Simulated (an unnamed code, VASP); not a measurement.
# One calculation of HfC, two programs

The input INCAR:

```
PREC     = Accurate       # precision mode
ENCUT    = 600            # plane-wave cutoff, eV
EDIFF    = 1E-7           # SCF threshold, eV
ISMEAR   = 0              # smearing method
SIGMA    = 0.1            # smearing width, eV
LREAL    = False          # projectors in reciprocal space
LASPH    = True           # aspherical terms in the spheres
NELM     = 80             # most SCF steps
ALGO     = Normal         # electronic algorithm
ISIF     = 3              # what is computed and relaxed
LWAVE    = False          # write WAVECAR
LCHARG   = False          # write CHGCAR
GGA      = PE             # functional
IBRION   = 2              # ionic algorithm
NSW      = 90             # ionic steps
EDIFFG   = -0.04          # ionic threshold
```

The input KPOINTS:

```
Automatic mesh
0
Gamma
  6 6 4
```

POSCAR

```
HfC
1.0
    3.7080203000      0.0000000000      0.0000000000
   -1.8540101500      3.2112397800      0.0000000000
    0.0000000000      0.0000000000      6.0489537800
Hf C
2 2
Direct
    0.6666666700      0.3333333300      0.4999533600
    0.3333333300      0.6666666700      0.9999533600
    0.6666666700      0.3333333300      0.8759066500
    0.3333333300      0.6666666700      0.3759066500
```

Input for the unnamed code:

```yaml
crystal:
  lattice:
    - [3.7080203, 0.0, 0.0]
    - [-1.85401015, 3.21123978, 0.0]
    - [0.0, 0.0, 6.04895378]
  atoms:
    - { symbol: Hf, position: [0.66666667, 0.33333333, 0.49995336] }
    - { symbol: Hf, position: [0.33333333, 0.66666667, 0.99995336] }
    - { symbol: C, position: [0.66666667, 0.33333333, 0.87590665] }
    - { symbol: C, position: [0.33333333, 0.66666667, 0.37590665] }
basis:
  ecutwfc: 420
kpoints:
  mp_grid: { grid: [6, 6, 4] }
hamiltonian:
  xc: pbe
scf:
  occupations: { method: gaussian, width: 0.1 }
  lower_state_search: "off"
output:
  forces: true
  stress: true
  eigenvalues: true
relax:
  adjacent_minimum: "off"
  f_tol: 0.04
  max_steps: 70
  cell: { stress_tol: 0.4 }
```

Change from the starting cell: species swapped into the CdSe type (P6_3mc, No. 186).

Alike in both runs: task relaxation of cell and atoms; functional PBE; k mesh 6 × 6 × 4; occupations gaussian, width 0.1 eV; no spin polarisation.

|  | VASP | unnamed code |
| --- | --- | --- |
| version | VASP 6.6.1 | unnamed code |
| potentials or method | VASP PAW PBE potentials, release 64 (Hf_pv, C) | scalar-relativistic, plane waves, PAW |
| plane-wave cutoff (eV) | 600 | 420 |
| valence electrons in the cell | 28 | 60 |

The unnamed code gave:

```
gap on the k mesh at the Fermi level, each at its own relaxed structure (eV) : none
relaxed volume (Å³/atom)                                                     : 14.92
relaxed cell length with the largest relative difference (Å)                 : 3.846
energy change over the relaxation (meV/atom)                                 : -365
```

**Question.** Which values does VASP return?

**Answer.** gap on the k mesh at the Fermi level, each at its own relaxed structure (eV): none; relaxed volume (Å³/atom): 14.87; relaxed cell length with the largest relative difference (Å): 3.840; energy change over the relaxation (meV/atom): -377.

A gap of «none» marks a metal or a gap that the smearing closes. The two sets of potentials don't hold the same shells in valence.

Caveats: the volume moved by over 15 % (VASP). Spin-orbit coupling is left out, which matters for the levels of Hf.

Run times:

|  | unnamed code | VASP |
| --- | --- | --- |
| wall time | 53 s | not given |
| run on | 1 thread | 1 core |
| processor | Intel Xeon Platinum 8488C (Sapphire Rapids) | AMD EPYC 7R43 (Zen 3) |
| launch command | `dft run input.yaml --threads 1 --pin off --max-ram 2560MiB --backend cpu --events-out ev --progress --plain --runs-dir out` | `mpirun -np 1 vasp_std > vasp.out` |

Each run was timed once on a shared host, so it is rough. The unnamed code's time covers its whole relaxation, of 14 steps. The unnamed code was a development build.
